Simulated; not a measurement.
MoOS as a Janus 2H monolayer, relaxed with r2SCAN in a plane-wave code. The sheet's in-plane cell has a = 2.991 Å, b = 2.991 Å (γ = 120.0°), and its outermost atoms lie 2.76 Å apart along the normal. Mo has 3 O at 2.07 Å and 3 S at 2.37 Å; O has 3 Mo at 2.07 Å; S has 3 Mo at 2.37 Å.

The axes x, y and z are those of this cell:
```xyz
3
Lattice="2.9908 0.0000 0.0000 -1.4954 2.5901 0.0000 0.0000 0.0000 29.9524" Properties=species:S:1:pos:R:3 pbc="T T F"
Mo    0.0000    1.7268    9.1602
O     1.4954    0.8634   10.2987
S     1.4954    0.8634    7.5411
```
Periodic in the plane only; c spans the vacuum.

Unstrained: PBE gives an indirect gap of 1.071 eV, from Γ to K; the least direct gap is 2.056 eV at Γ. With r2SCAN the valence top lies at Γ and the conduction bottom at K, 1.166 eV higher; the smallest vertical gap, at Γ, is 2.265 eV. With HSE06 the valence top lies at Γ and the conduction bottom at K, 1.622 eV higher; the smallest vertical gap, at K, is 2.724 eV. Meshes: PBE 12×12×1, r2SCAN 12×12×1, HSE06 6×6×1. Strains are changes of length per length. After each strain the atoms were relaxed again with r2SCAN within the symmetry that the strain leaves, so tilts or polar shifts that break it weren't tested; points keep the names that they have in the unstrained zone. No spin polarisation. The prototype was imposed, so other structures may be more stable.

Question: Estimate what uniaxial +5.0 % along x, other directions held does to the gap.

Answer: PBE: the gap goes from 1.071 to 0.647 eV (-0.424 eV); the edges go from Γ → K to Γ → Γ–K (0.98). r2SCAN: the gap goes from 1.166 to 0.730 eV (-0.436 eV); the edges go from Γ → K to Γ → Γ–K (0.98). HSE06: the gap goes from 1.622 to 1.150 eV (-0.472 eV); the edges go from Γ → K to Γ → Γ–K (0.98). The r2SCAN energy rises by 33.4 meV an atom.

Question: Apply uniaxial +4.0 % along y, other directions held. How far does the gap move, against the unstrained cell?

Answer: PBE: the gap goes from 1.071 to 0.729 eV (-0.342 eV); the edges go from Γ → K to Γ → (0.323, 0.339, 0). r2SCAN: the gap goes from 1.166 to 0.813 eV (-0.353 eV); the edges go from Γ → K to Γ → (0.323, 0.339, 0). HSE06: the gap goes from 1.622 to 1.240 eV (-0.382 eV); the edges go from Γ → K to Γ → (0.323, 0.339, 0). The r2SCAN energy rises by 22.0 meV an atom.

Question: Apply in-plane biaxial +4.0 %. How far does the gap move, against the unstrained cell?

Answer: PBE: the gap goes from 1.071 to 0.422 eV (-0.649 eV). r2SCAN: the gap goes from 1.166 to 0.495 eV (-0.671 eV). HSE06: the gap goes from 1.622 to 0.891 eV (-0.731 eV). The r2SCAN energy rises by 57.5 meV an atom.

Question: Estimate what in-plane biaxial -1.0 % does to the gap.

Answer: PBE: the gap goes from 1.071 to 1.266 eV (+0.195 eV). r2SCAN: the gap goes from 1.166 to 1.367 eV (+0.201 eV). HSE06: the gap goes from 1.622 to 1.840 eV (+0.218 eV). The r2SCAN energy rises by 4.0 meV an atom.

The runs are scalar-relativistic, without spin-orbit coupling.

Where an edge lies off the special points, it is a point of the mesh or the k point where a search put PBE's edge or least direct gap, reused for the other functionals, whose own edges may lie a little apart.

Coordinates of k points refer to the reciprocal vectors of the primitive cell of the runs.

The meshes of the hybrids are coarse, so their gaps aren't converged to the digits shown.

Wall-clock times with 3 atoms in the input: PBE single point (5 runs), 3.5 to 7.4 s each; r2SCAN single point (5 runs), 7.7 to 15 s each; HSE06 single point (5 runs), 55 s to 2.1 min each. They ran on 4 threads of Arm Neoverse V1. Launch command: `dft run input.yaml --threads 4 --pin off --max-ram 5529MiB --backend cpu --events-out ev --progress --plain --runs-dir out`. Each time covers all that its run computed. The hosts were shared with other jobs. The program was a development build.
